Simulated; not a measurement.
# ZrSiS, a known structure type with other elements, at an estimated volume

```xyz
6
Lattice="3.5057 0.0000 0.0000 0.0000 3.5057 0.0000 0.0000 0.0000 8.0870" Properties=species:S:1:pos:R:3 pbc="T T T"
Si    0.0000    0.0000    0.0000
Si    1.7528    1.7528    0.0000
S     1.7528    0.0000    5.0293
S     0.0000    1.7528    3.0577
Zr    1.7528    0.0000    2.0816
Zr    0.0000    1.7528    6.0054
```

Method: r2SCAN, no spin polarisation; PAW, plane waves to 500 eV, 10×10×4 Γ-centred mesh, fermi-dirac occupations (width 0.0427 eV), atoms fixed.

Charges: Bader charges in e: Zr +1.77, Si -0.62, S -1.16. In the mean Zr gives up most and S takes most.
Formation energy: -1.33 eV an atom against the elements' usual phases (free molecules for gases, crystals otherwise, with no correction for O₂ or N₂), so it is bound against them; other compounds may still compete. Relaxing would lower it.
Stress: The pressure is 6.3 GPa (compression positive), so with the atoms held at these fractions the cell would first expand; the forces are large, so a full relaxation may end otherwise. The principal stresses 4.6, 4.6, 9.6 GPa differ, so its shape would change too.
At the Fermi level: It is a metal, with about 0.32 states/eV a cell as the mean within 0.25 eV of the Fermi level, mostly Zr d (61 %) and Si p (17 %).
Forces: The largest is on Zr5 (and as large on other atoms): 1.83 eV/Å, components (0.00, 0.00, 1.83). It makes 69° with the line to a nearest neighbour, S4 at 2.66 Å.

Origin: a known structure type with other elements, at an estimated volume, so it need not be a known compound. Caveats: atoms or cell far from equilibrium.

Timing: the run behind this (6 atoms in its input) took 73 s on one thread (processor not recorded). The program was a development build.
